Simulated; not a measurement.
Input file:

```yaml
crystal:
  lattice:
    - [-6.045978, 6.042911, -0.02241]
    - [-5.98698, 0.035763, 5.975291]
    - [0.186487, 6.213631, 6.201163]
  atoms:
    - { symbol: Al, position: [0.9418091453, 0.0147494216, 0.4837743967] }
    - { symbol: Al, position: [0.4964840734, 0.0259592325, 0.5068932802] }
    - { symbol: Al, position: [0.9804202971, 0.5185831715, 0.5057434499] }
    - { symbol: Al, position: [0.4729503329, 0.479283273, 0.5019405305] }
    - { symbol: P, position: [0.8451190421, 0.8808043561, 0.3727243357] }
    - { symbol: P, position: [0.9961345961, 0.8671004877, 0.7732307934] }
    - { symbol: P, position: [0.3367480776, 0.3762370674, 0.400031932] }
    - { symbol: P, position: [0.834668214, 0.4213710821, 0.8309267664] }
    - { symbol: Sb, position: [0.3084852135, 0.8533926678, 0.485735158] }
    - { symbol: Sb, position: [0.854086461, 0.3980390594, 0.3565343383] }
    - { symbol: Sb, position: [0.4213298151, 0.9279501949, 0.8692062292] }
    - { symbol: Sb, position: [0.4194567623, 0.2804259286, 0.8597892771] }
    - { symbol: Tl, position: [0.0079762075, 0.0443510834, 0.9689739726] }
    - { symbol: Tl, position: [0.6459496993, 0.8789286979, 0.1079090471] }
    - { symbol: Tl, position: [0.0144580496, 0.4949820225, 0.9458981426] }
    - { symbol: Tl, position: [0.4379280002, 0.5164050152, 0.0184930795] }
basis:
  ecutwfc: 420
kpoints:
  mp_grid: { grid: [5, 5, 5] }
hamiltonian:
  xc: pbe
scf:
  occupations: { method: gaussian, width: 0.1 }
  n_extra_bands: 8
output:
  forces: true
  stress: true
  eigenvalues: true
  populations: true
  dos:
    method: { smearing: { sigma: 0.1, scheme: gaussian } }
    projected: true
    de: 0.02
  write_density: true
  write_potential: true
  elf: true
  volumetric_format: npy
```

Run as
```bash
dft run input.yaml --threads 4 --pin off --max-ram 9216MiB --backend cpu --events-out ev --progress --plain --runs-dir out
```

Level of theory: DFT PBE, scalar-relativistic, plane waves, PAW.

From the run's log, abridged (final results; tables in files aren't shown):

```
SCF 1 converged in 8 iterations: F = -76887.686767 eV  dr2 = 3.16e-8
SCF converged after 8 iterations
Free energy (F): -76887.686767 eV
Harris-Foulkes:  -76887.686767 eV  (|F-HF|=1.05e-8)
Internal energy: -76887.676235 eV  (E = F + TS)
E sigma→0 (E₀):  -76887.681501 eV
Entropy (-TS):   -0.010532 eV (-0.658 meV/atom)
Fermi energy:    6.840910 eV
--- Per-component energies (eV) ---
  E_band       = -935.376973
  E_kinetic    = 2528.282996
  E_local      = -13337.028798  (includes V_loc(G=0)·N_el)
  E_nonlocal   = 2897.555930
  E_hartree    = 5703.024929
  E_xc         = -1872.519812
  E_vxc        = -1300.968048  (∫ρ·V_xc dr)
  E_paw        = -63114.185462  (= ΣΔE_a)
  E_vpaw       = -3129.266168  (= ΣTr[D̂ρ^β])
  E_aug_tail   = 0.000133  (compensation charges beyond the density's cutoff)
  E_ewald      = -9692.806152
  E_smearing   = -0.010532  (= −TS)
--- Forces (eV/Å), atoms counted from 1 ---
  atom   1  Al    -0.01094222    -0.02689449     0.00560312
  atom   2  Al     0.00299619    -0.03457443     0.08743829
  atom   3  Al    -0.02391108     0.04624323    -0.06463964
  atom   4  Al     0.08234383     0.04230312    -0.02297750
  atom   5  P     -0.04189150    -0.01596252    -0.00280134
  atom   6  P      0.02375469    -0.02263796     0.00880133
  atom   7  P      0.01266597     0.02366570     0.00792184
  atom   8  P      0.02648522     0.02808969     0.01897270
  atom   9  Sb     0.00828413     0.00734802     0.03300616
  atom  10  Sb    -0.03218052    -0.03613415    -0.00834664
  atom  11  Sb    -0.00236472     0.08838870     0.02939286
  atom  12  Sb    -0.01433692     0.06213346    -0.00117245
  atom  13  Tl    -0.10073485     0.04265005    -0.03757020
  atom  14  Tl     0.01698381    -0.07324137    -0.00282842
  atom  15  Tl     0.01113416     0.03704254    -0.05391957
  atom  16  Tl     0.04171336    -0.16842948     0.00311346
--- Stress (GPa, compression-positive) ---
        0.089516      -0.027521      -0.272167
       -0.027521       0.004516       0.009860
       -0.272165       0.009860       0.040422
  P = ⅓ Tr σ = 0.0448 GPa (0.448 kbar)
--- Band table (eV; the first three rows and the last of 63) ---
  k-point 0: bands = ["-22.0666", "-22.0259", "-22.0080", "-21.9967", "-21.9517", "-21.9089", "-21.9046", "-21.8961", "-21.8683", "-21.8540", "-21.8486", "-21.8282", "-21.8021", "-21.7871", "-21.7816", "-21.7724", "-21.7634", "-21.7555", "-21.7466", "-21.7457", "-5.2295", "-5.1593", "-4.8456", "-4.8210", "-4.8042", "-4.7571", "-4.7430", "-4.7363", "-4.7205", "-4.6574", "-4.6523", "-4.6235", "-4.6115", "-4.5976", "-4.5544", "-4.5397", "-4.5274", "-4.4670", "-4.4190", "-4.3460", "-4.3350", "-3.5899", "-3.3875", "-3.0762", "-2.6529", "-2.4518", "-1.9418", "-1.5845", "-0.0788", "0.3562", "0.3966", "0.6337", "0.9520", "1.1898", "1.3492", "3.5041", "4.1472", "4.2091", "4.2800", "4.3565", "4.4226", ...
  k-point 1: bands = ["-22.0666", "-22.0259", "-22.0080", "-21.9967", "-21.9517", "-21.9089", "-21.9046", "-21.8961", "-21.8683", "-21.8540", "-21.8486", "-21.8282", "-21.8021", "-21.7871", "-21.7816", "-21.7724", "-21.7634", "-21.7555", "-21.7466", "-21.7457", "-5.2124", "-5.1593", "-4.8574", "-4.8367", "-4.7877", "-4.7609", "-4.7455", "-4.7353", "-4.6969", "-4.6572", "-4.6389", "-4.6200", "-4.6089", "-4.5917", "-4.5557", "-4.5289", "-4.5177", "-4.4606", "-4.4185", "-4.3461", "-4.3345", "-3.6670", "-3.3947", "-3.1672", "-2.6548", "-2.5025", "-1.9371", "-1.6437", "0.1484", "0.4498", "0.5068", "0.7792", "1.0155", "1.2951", "1.5024", "3.2847", "3.7460", "4.0484", "4.1491", "4.2059", "4.3118",  ...
  k-point 2: bands = ["-22.0666", "-22.0259", "-22.0080", "-21.9967", "-21.9517", "-21.9089", "-21.9046", "-21.8961", "-21.8683", "-21.8540", "-21.8486", "-21.8282", "-21.8021", "-21.7871", "-21.7816", "-21.7723", "-21.7634", "-21.7555", "-21.7466", "-21.7457", "-5.1861", "-5.1564", "-4.8729", "-4.8388", "-4.7904", "-4.7623", "-4.7457", "-4.7346", "-4.6889", "-4.6567", "-4.6308", "-4.6132", "-4.6030", "-4.5830", "-4.5574", "-4.5293", "-4.4793", "-4.4180", "-4.3729", "-4.3453", "-4.3212", "-3.8831", "-3.3969", "-3.2863", "-2.6492", "-2.5595", "-1.9436", "-1.7369", "0.5216", "0.6217", "0.7033", "1.0507", "1.2152", "1.4520", "1.7319", "3.0048", "3.2336", "3.5776", "3.8038", "3.9607", "4.1241",  ...
  k-point 62: bands = ["-22.0666", "-22.0259", "-22.0079", "-21.9967", "-21.9517", "-21.9089", "-21.9046", "-21.8961", "-21.8684", "-21.8540", "-21.8486", "-21.8282", "-21.8021", "-21.7871", "-21.7816", "-21.7723", "-21.7634", "-21.7555", "-21.7466", "-21.7457", "-5.1769", "-5.1323", "-4.9098", "-4.8204", "-4.7958", "-4.7666", "-4.7358", "-4.7236", "-4.6780", "-4.6461", "-4.6368", "-4.6188", "-4.5980", "-4.5796", "-4.5604", "-4.5312", "-4.5083", "-4.4281", "-4.3549", "-4.3485", "-4.2351", "-3.8595", "-3.5862", "-3.0428", "-3.0028", "-2.5321", "-1.9880", "-1.7398", "0.2499", "0.5177", "0.9995", "1.2462", "1.4306", "2.0186", "2.4433", "2.6188", "3.0974", "3.3622", "3.6032", "3.8879", "4.1158", ...
--- Löwdin populations: 16 sites ---
  site symbol q [e]
     0     Al      2.7830
     1     Al      2.7916
     2     Al      2.6901
     3     Al      2.8989
     4      P      5.2683
     5      P      5.1752
     6      P      5.2864
     7      P      5.1851
     8     Sb     14.8346
     9     Sb     14.9372
    10     Sb     14.8531
    11     Sb     14.8602
    12     Tl     12.9286
    13     Tl     13.0086
    14     Tl     13.0173
    15     Tl     13.0134
  spilling = 0.003251 (of n_electrons = 144.000000)
```

The calculation finished and met its thresholds.

Time: 52 s on 4 threads of Intel(R) Xeon(R) 6975P-C (Granite Rapids), on a shared host, peak memory 2.1 GiB.

Spin–orbit coupling is left out, which can shift energies with elements as heavy as these.